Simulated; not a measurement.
## Structure search for TiPdSe4

Computed with an electronic-structure code, DFT PBE, scalar-relativistic, plane waves, PAW. All cells share a 420 eV cutoff and Γ-centred k meshes spaced at most about 0.3 Å⁻¹ (about 0.25 or finer for metals, 2π included). Spin is collinear in cells that carry moments; the others ran without spin or lost their moments.

Energies over the elements count from the elements' standard structures at the same level, with no fitted energy shifts.

All energies are static (0 K, no zero-point motion). The comparison covers the computed candidates alone. No dispersion correction is applied, so the spacing and binding between layers, chains or molecules are poorly described (P-3m1, P2/m, P-6m2), and this can change margins and order among such cells. The reference form of Se is held partly by dispersion forces, which this level lacks. The magnetic state reached may not be the lowest.

Invented guesses were relaxed alike, and ends that match in structure, energy and magnetic state were merged. ΔE counts from the first row. Coordination counts Se atoms around Pd and Ti (those within 1.25 times the shortest such distance or 1.15 times the sum of covalent radii, 1.27 where that leaves under three). The ends were matched against large subsets of the Crystallography Open Database and the Materials Project, so a missing match doesn't prove that a structure is unreported.

```json
{"#": "1", "reached from": "ZrTaTe4 type (P-3m1)", "type and space group": "P-3m1 (No. 164)", "atoms": "6", "Å³/atom": "25.1", "coordination": "Ti 6, Pd 6", "ΔE (meV/atom)": "0", "gap on mesh (eV)": "0.00", "moments": "none", "in databases": "no match"}
{"#": "2", "reached from": "a cell proposed by chemical analogy", "type and space group": "P2/m (No. 10)", "atoms": "6", "Å³/atom": "24.4", "coordination": "Ti 6, Pd 6", "ΔE (meV/atom)": "43", "gap on mesh (eV)": "0.00", "moments": "none", "in databases": "no match"}
{"#": "3", "reached from": "TaWSe4 type (P-6m2)", "type and space group": "P-6m2 (No. 187)", "atoms": "6", "Å³/atom": "21.9", "coordination": "Ti 6, Pd 6", "ΔE (meV/atom)": "162", "gap on mesh (eV)": "0.00", "moments": "parallel, 0.4 μB", "in databases": "no match"}
```

The lowest: Space group P-3m1 (No. 164), trigonal, a = 3.641 Å, c = 13.112 Å. Ti is surrounded by 6 Se at 2.59 Å; around Pd lie 6 Se at 2.51 Å; around Se on its first site lie 3 Pd at 2.51 Å; around Se on its second site lie 3 Ti at 2.59 Å. Its energy over the elements is −0.68 eV/atom. Whether it is stable depends on the other phases of the system, which aren't compared here. An observed structure of this formula, if there is one, may be missing.

```
CELL_PARAMETERS angstrom
3.64070 0.00000 0.00000
-1.82035 3.15294 0.00000
0.00000 0.00000 13.11153
ATOMIC_POSITIONS crystal
Ti 0.00000 0.00000 0.50000
Pd 0.00000 0.00000 0.00000
Se 0.33333 0.66667 0.89573
Se 0.33333 0.66667 0.38508
Se 0.66667 0.33333 0.61492
Se 0.66667 0.33333 0.10427
```

The second: Space group P2/m (No. 10), monoclinic, a = 6.099 Å, b = 3.635 Å, c = 6.612 Å, β = 90.1°. Around Ti lie 6 Se at 2.55–2.58 Å; Pd is surrounded by 6 Se at 2.54–2.56 Å; around Se on its first site lie 2 Pd at 2.54 Å and 1 Ti at 2.55 Å; Se on its second site is surrounded by 1 Pd at 2.56 Å and 2 Ti at 2.58 Å. Counting Se atoms around Pd and Ti, the first and the second both have Ti 6, Pd 6. Cells relaxed within their symmetry can be saddle points.

```
Ti Pd Se
1.0
     6.09949    0.00000    0.00000
     0.00000    3.63475    0.00000
    -0.01463    0.00000    6.61228
Ti Pd Se
1 1 4
Cartesian
  0.0000 0.0000 0.0000
  3.0497 1.8174 0.0000
  2.0745 0.0000 1.4846
  4.0104 0.0000 5.1277
  0.9809 1.8174 5.0785
  5.1040 1.8174 1.5337
```

Some candidate types were left out of the draw beforehand, so a known form may be missing.
